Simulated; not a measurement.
## YS: from λ and ω_log to T_c (computed with an electronic-structure code)

Space group Fm-3m (No. 225), 2 atoms in the cell of the first input below: a = 3.910 Å, b = 3.910 Å, c = 3.910 Å, α = 60.00°, β = 60.00°, γ = 60.00°.

The cell was built from a prototype of a structure type listed for this compound, relaxed without spin–orbit coupling to zero pressure (pressure 0.0 GPa with this functional, without spin–orbit coupling). Functional: PBE.

Input:

```yaml
crystal:
  lattice:
    - [0.0, 2.7647925124, 2.7647925124]
    - [2.7647925124, 0.0, 2.7647925124]
    - [2.7647925124, 2.7647925124, 0.0]
  atoms:
    - { symbol: "Y", position: [0.5, 0.5, 0.5] }
    - { symbol: S, position: [0.0, 0.0, 0.0] }
basis:
  ecutwfc: 420
  ecutrho_ratio: 4
kpoints:
  mp_grid: { grid: [10, 10, 10] }
hamiltonian:
  xc: pbe
scf:
  occupations: { method: methfessel_paxton, width: 0.2 }
output: {}
phonons:
  supercell: [2, 2, 2]
  qpath:
    path:
      - [[0.0, 0.0, 0.0], [0.5, 0.0, 0.5], [0.625, 0.25, 0.625]]
      - [[0.375, 0.375, 0.75], [0.0, 0.0, 0.0], [0.5, 0.5, 0.5], [0.5, 0.25, 0.75], [0.5, 0.0, 0.5]]
    npoints: 6
  electrical_resistivity: { mesh: [20, 20, 20], temperatures: [50, 100, 200, 300, 500] }
  superconductivity: { mesh: [20, 20, 20], eliashberg_equations: false }
```

```bash
dft run input.yaml --threads 8 --pin off --max-ram 15360MiB --backend cpu --events-out ev --progress --plain --runs-dir out
```

Time: 33 s on 8 threads of Intel(R) Xeon(R) Platinum 8488C (Sapphire Rapids) (shared host), peak memory 1.9 GiB.

On the finest mesh λ = 0.7459, ω_log = 13.956 meV, N(E_F) = 0.481 states per eV, spin and cell. λ by mesh: 20×20×20 0.746, 10×10×10 0.742, 5×5×5 0.750.

Problem. What T_c does McMillan's formula in the Allen–Dynes form give for μ* = 0.10?

Solution. T_c = (ω_log/1.2) exp[−1.04(1+λ)/(λ − μ*(1+0.62λ))] = (161.95 K/1.2) × exp(−1.8157/0.5997) = 6.54 K (the run, unrounded: 6.53 K). By mesh, finest first, the same formula gives 6.53, 6.48, 6.76 K.

| μ* | McMillan (K) | Allen–Dynes with strong-coupling factors (K) |
| --- | --- | --- |
| 0.08 | 7.52 | 7.88 |
| 0.10 | 6.53 | 6.82 |
| 0.12 | 5.59 | 5.81 |
| 0.13 | 5.15 | 5.34 |
| 0.14 | 4.71 | 4.88 |
| 0.16 | 3.89 | 4.02 |
| 0.20 | 2.46 | 2.53 |

Caveats: small supercell, couplings not converged in it; with so small a supercell and a typed μ*, T_c can miss a measured one by a factor of two or more.

YS comes out as a phonon-mediated superconductor of intermediate coupling, with λ = 0.7459. In a simple ionic picture, trivalent yttrium gives two electrons to sulfur and keeps one in a conduction band of mainly Y 4d character. This accounts for the metallicity and probably for the modest N(E_F), so the coupling need not come from a large density of states; soft phonons or sizeable matrix elements may matter as much.

The fall in T_c from 7.52 to 2.46 K across the μ* table reflects the competition between retarded phonon attraction and screened Coulomb repulsion. Because their difference enters an exponent, each further increase in μ* costs proportionally more. The strong-coupling factors raise T_c only slightly, as expected at this λ, so the choice of μ* outweighs the choice of formula. The spread between meshes is also much smaller than that from μ*. The totals don't show whether acoustic or sulfur-dominated optical modes carry the pairing.
